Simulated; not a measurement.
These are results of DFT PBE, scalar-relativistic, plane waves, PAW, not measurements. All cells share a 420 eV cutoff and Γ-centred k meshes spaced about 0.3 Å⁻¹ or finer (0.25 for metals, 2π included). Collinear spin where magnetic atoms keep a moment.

Temperature and zero-point effects are left out.

Compare these two cells of MgFe₃O, each relaxed at this level.

A. (ferromagnetic moments up to 2.7 μB)

```
CELL_PARAMETERS angstrom
2.93433 0.00000 0.00000
0.00000 2.93433 0.00000
0.00000 0.00000 19.45852
ATOMIC_POSITIONS crystal
Mg 0.00000 0.00000 0.11354
Mg 0.50000 0.50000 0.00000
Mg 0.00000 0.00000 0.88646
Fe 0.50000 0.50000 0.22074
Fe 0.50000 0.50000 0.77926
Fe 0.00000 0.00000 0.71404
Fe 0.00000 0.00000 0.28596
Fe 0.50000 0.50000 0.35890
Fe 0.00000 0.00000 0.42955
Fe 0.00000 0.00000 0.57045
Fe 0.50000 0.50000 0.50000
Fe 0.50000 0.50000 0.64110
O 0.50000 0.50000 0.11026
O 0.00000 0.00000 0.00000
O 0.50000 0.50000 0.88974
```

B. (ferromagnetic moments up to 2.7 μB)

```
CELL_PARAMETERS angstrom
2.93815 0.00000 0.00000
0.00000 2.93815 0.00000
0.00000 0.00000 13.17699
ATOMIC_POSITIONS crystal
Mg 0.00000 0.50000 0.91425
Mg 0.50000 0.00000 0.08575
Fe 0.00000 0.50000 0.24357
Fe 0.50000 0.00000 0.75643
Fe 0.50000 0.00000 0.34065
Fe 0.00000 0.50000 0.44760
Fe 0.00000 0.50000 0.65935
Fe 0.50000 0.00000 0.55240
O 0.50000 0.00000 0.91991
O 0.00000 0.50000 0.08009
```

Question: Which would you expect to be lower, and how large is the difference?

Answer: A is lower, by 73 meV/atom. A has space group P4/mmm (No. 123), 11.2 Å³/atom and no gap on its mesh; B has space group P4/nmm (No. 129), 11.4 Å³/atom and no gap. Counting Fe or Mg atoms around O (for each partner element, those within 1.25 times its shortest distance or 1.15 times the sum of covalent radii, where it is the nearest in units of that sum or under 1.3), A and B both have O 6. Both come from trial cells of a structure search.

No Hubbard U is applied to the 3d shell of Fe. Another magnetic order may lie lower. Cells relaxed within their symmetry can be saddle points.

Time and hardware: of two of the runs behind this (PBE cell relaxation; inputs of 10 to 15 atoms), the shorter took 14 min of wall time and the longer 20 min, on one thread of Intel Xeon Platinum 8375C (Ice Lake). Launch command: `dft run input.yaml --threads 1 --pin off --max-ram 2560MiB --backend cpu --events-out ev --progress --plain --runs-dir out`. The hosts were shared, and the program was a development build.
